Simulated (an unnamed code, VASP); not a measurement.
# Two plane-wave programs on Mn

The input INCAR:

```
PREC = Accurate
ENCUT = 600
EDIFF = 1E-7
ISMEAR = 0
SIGMA = 0.1
LREAL = False
LASPH = True
NELM = 100
ALGO = Normal
ISIF = 3
LWAVE = False
LCHARG = False
GGA = PE
IBRION = 2
NSW = 90
EDIFFG = -0.04
```

KPOINTS

```
Automatic mesh
0
Gamma
  9 9 2
```

The input POSCAR:

```
Mn
1.0
    2.8767339869      0.0000000000      0.0000000000
   -1.4383669934      2.4913247126      0.0000000000
    0.0000000000      0.0000000000      7.8350072000
Mn
4
Direct
    0.0000000000      0.0000000000      0.2500000000
    0.0000000000      0.0000000000      0.7500000000
    0.3333333333      0.6666666667      0.7500000000
    0.6666666667      0.3333333333      0.2500000000
```

Input for the unnamed code:

```yaml
crystal:
  lattice:
    - [2.8767339869, 0.0, 0.0]
    - [-1.4383669934, 2.4913247126, 0.0]
    - [0.0, 0.0, 7.8350072]
  atoms:
    - { symbol: Mn, position: [0.0, 0.0, 0.25] }
    - { symbol: Mn, position: [0.0, 0.0, 0.75] }
    - { symbol: Mn, position: [0.3333333333, 0.6666666667, 0.75] }
    - { symbol: Mn, position: [0.6666666667, 0.3333333333, 0.25] }
basis:
  ecutwfc: 420
kpoints:
  mp_grid: { grid: [9, 9, 2] }
hamiltonian:
  xc: pbe
scf:
  occupations: { method: gaussian, width: 0.1 }
  lower_state_search: "off"
output:
  forces: true
  stress: true
  eigenvalues: true
relax:
  adjacent_minimum: "off"
  f_tol: 0.04
  max_steps: 70
  cell: { stress_tol: 0.4 }
```

Alike in both runs: task relaxation of cell and atoms; functional PBE; k mesh 9 × 9 × 2; occupations gaussian, width 0.1 eV; no spin polarisation.

|  | VASP | unnamed code |
| --- | --- | --- |
| version | VASP 6.6.1 | unnamed code |
| potentials or method | VASP PAW PBE potentials, release 64 (Mn_pv) | scalar-relativistic, plane waves, PAW |
| plane-wave cutoff (eV) | 600 | 420 |
| valence electrons in the cell | 52 | 60 |

|  | VASP | unnamed code | unnamed code less VASP |
| --- | --- | --- | --- |
| gap on the k mesh at the Fermi level, each at its own relaxed structure (eV) | none | none | - |
| relaxed volume (Å³/atom) | 13.00 | 12.98 | -0.012 |
| relaxed cell length with the largest relative difference (Å) | 4.400 | 4.397 | -0.0035 |
| energy change over the relaxation (meV/atom) | -5234 | -4395 | +838.5 |

A gap of «none» marks a metal or a gap that the smearing closes. The two sets of potentials don't hold the same shells in valence.

Caveats: the k mesh is coarse (spacing up to 0.40 Å⁻¹), so the values aren't converged; the run has no spin polarisation. Spin polarisation is off, so any magnetic state and its effect on volume and gap are missing.
